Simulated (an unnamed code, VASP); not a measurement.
**One calculation of MoH8, two programs**

```
H Mo
1.0
     3.42173    0.00000    0.00000
    -1.71087    2.96331    0.00000
     0.00000    0.00000    6.71637
H Mo
8 1
Direct
  0.00000 0.00000 0.29275
  0.00000 0.00000 0.70725
  0.50000 0.00000 0.79041
  0.00000 0.50000 0.79041
  0.50000 0.50000 0.79041
  0.50000 0.00000 0.20959
  0.00000 0.50000 0.20959
  0.50000 0.50000 0.20959
  0.00000 0.00000 0.50000
```

Alike in both runs: task relaxation of cell and atoms; functional PBE; k mesh 6 × 6 × 4; occupations gaussian, width 0.1 eV; no spin polarisation.

|  | VASP | unnamed code |
| --- | --- | --- |
| version | VASP 6.6.1 | unnamed code |
| potentials or method | VASP PAW PBE potentials, release 64 (H, Mo_sv) | scalar-relativistic, plane waves, PAW |
| plane-wave cutoff (eV) | 600 | 420 |
| valence electrons in the cell | 22 | 22 |

|  | VASP | unnamed code | unnamed code less VASP |
| --- | --- | --- | --- |
| relaxed volume (Å³/atom) | 5.96 | 6.73 | +0.766 |
| relaxed cell length with the largest relative difference (Å) | 5.301 | 5.983 | +0.6822 |
| energy change over the relaxation (meV/atom) | -1153 | -1156 | -3.6 |

One of these differences is far larger than is usual between the two programs; its cause wasn't traced.

Caveats: the volume moved by over 15 % (VASP).

Run times:

- unnamed code: 45 s of wall time on 1 thread of an Arm Neoverse N1, started by `dft run input.yaml --threads 1 --pin off --max-ram 2048MiB --backend cpu --events-out ev --progress --plain --runs-dir out`.

Each run was timed once on a shared host, so it is rough. The unnamed code's time covers its whole relaxation, of 14 steps. The unnamed code was a development build.
